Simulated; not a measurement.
Notes on EuSi$_{2}$

```
CELL_PARAMETERS angstrom
0.00000 4.11436 0.00000
4.11436 0.00000 0.00000
2.05718 2.05718 -6.78783
ATOMIC_POSITIONS crystal
Si 0.41670 0.41670 0.16660
Si 0.16670 0.66670 0.66660
Si 0.33330 0.83330 0.33340
Si 0.58330 0.58330 0.83340
Eu 0.00000 0.00000 0.00000
Eu 0.75000 0.25000 0.50000
```

Method: PBE, with U_eff = 2.66 eV on Eu f (all-electron-ortho-atomic projectors), collinear spin; PAW, plane waves to 420 eV, 6×6×6 Γ-centred mesh, fermi-dirac occupations (width 0.0348 eV), atoms fixed.

Magnetic state (reached from a saved solution, and it need not be the lowest): Eu5 up, Eu6 up.

**Charges.** Bader charges in e: Eu +1.12, Si -0.56. In the mean Eu gives up most and Si takes most.
**Forces.** The largest is on Si2 (and as large on other atoms): 0.28 eV/Å, components (0.00, 0.00, -0.28). It makes 180° with the line to a nearest neighbour, Si3 at 2.26 Å, pointing away from it.
**Electronic structure.** It is a metal, with about 1.5 states/eV a cell as the mean within 0.25 eV of the Fermi level, mostly Eu d (36 %), Si p (28 %) and Eu f (21 %).
**Moments.** Eu5 +6.82, Eu6 +6.82 μB of spin moment in Bader basins; net size 13.84 μB a cell.
**Stress.** The pressure is 6.7 GPa (compression positive), so with the atoms held at these fractions the cell would first expand.

Origin: a known structure type with other elements, at an estimated volume, so it need not be a known compound.

It took 5.4 min on 1 thread of Arm Neoverse V2 (shared host), peak memory 1.2 GiB, starting from a saved density. The time holds forces, stress, Bader, DOS, bands, ELF.
